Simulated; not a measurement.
Method: DFT PBE, scalar-relativistic, plane waves, PAW. All cells share a 420 eV cutoff and Γ-centred k meshes spaced at most about 0.3 Å⁻¹ (about 0.25 or finer for metals, 2π included). No spin polarisation.

These are static total energies at zero pressure.

Two relaxed structures of SiTe5:

A.

```cif
data_structure
_symmetry_space_group_name_H-M 'P-62m'
_symmetry_Int_Tables_number 189
_cell_length_a 7.1070
_cell_length_b 7.1070
_cell_length_c 4.0288
_cell_angle_alpha 90.000
_cell_angle_beta 90.000
_cell_angle_gamma 120.000
_cell_volume 176.23
loop_
_atom_site_label
_atom_site_type_symbol
_atom_site_symmetry_multiplicity
_atom_site_Wyckoff_symbol
_atom_site_fract_x
_atom_site_fract_y
_atom_site_fract_z
_atom_site_occupancy
Si1 Si 1 b 0.00000 0.00000 0.50000 1
Te1 Te 2 d 0.66667 0.33333 0.50000 1
Te2 Te 3 f 0.28959 0.00000 0.00000 1
```

B.

```cif
data_structure
_symmetry_space_group_name_H-M 'P6/mmm'
_symmetry_Int_Tables_number 191
_cell_length_a 5.5524
_cell_length_b 5.5524
_cell_length_c 6.3169
_cell_angle_alpha 90.000
_cell_angle_beta 90.000
_cell_angle_gamma 120.000
_cell_volume 168.65
loop_
_atom_site_label
_atom_site_type_symbol
_atom_site_symmetry_multiplicity
_atom_site_Wyckoff_symbol
_atom_site_fract_x
_atom_site_fract_y
_atom_site_fract_z
_atom_site_occupancy
Si1 Si 1 b 0.00000 0.00000 0.50000 1
Te1 Te 4 h 0.33333 0.66667 0.27410 1
Te2 Te 1 a 0.00000 0.00000 0.00000 1
```

Question: Which form is favoured at zero pressure, and by what margin per atom?

Answer: A is lower, by 194 meV/atom. A has space group P-62m (No. 189), 29.4 Å³/atom and no gap on its mesh; B has space group P6/mmm (No. 191), 28.1 Å³/atom and no gap. Counting Te atoms around Si (those within 1.25 times the shortest such distance or 1.15 times the sum of covalent radii, 1.27 where that leaves under three; a plus sign parts nearer from farther groups; the shortest distance is added where it exceeds 1.18 times the sum of covalent radii), A has Si 6 and B has Si 2+12 from 3.2 Å. B holds Te–Te pairs (shortest 2.85 Å); in A the shortest Te–Te distance is 3.24 Å, near bonding range too. The lower one is the more open, so pressure narrows the difference. Even the lower one lies +0.28 eV/atom against the reference forms of the elements (uncorrected), so neither is stable at this level. In A, Si has 6 Te at 2.88 Å; Te on a site of symmetry -6 has 6 Te at 3.24 Å; around Te on a site of symmetry m2m lie 2 Si at 2.88 Å, 4 Te at 3.24 Å and 2 Te at 3.56 Å. In B, around Si lie 2 Te at 3.16 Å and 12 Te at 3.51 Å; Te on a site of symmetry 3m is surrounded by 1 Te at 2.85 Å, 3 Te at 3.21 Å, 1 Te at 3.46 Å, 3 Si at 3.51 Å and 3 Te at 3.64 Å; Te on a site of symmetry 6/mmm is surrounded by 2 Si at 3.16 Å and 12 Te at 3.64 Å. Both come from invented guesses. The lowest form computed isn't among them: it has space group P-6m2 (No. 187), 28.6 Å³/atom and lies 36 meV/atom below the best shown.

Spin–orbit coupling, which can matter for Te, is left out. Cells relaxed within their symmetry can be saddle points. Some candidate types were left out of the draw beforehand, so a known form may be missing.
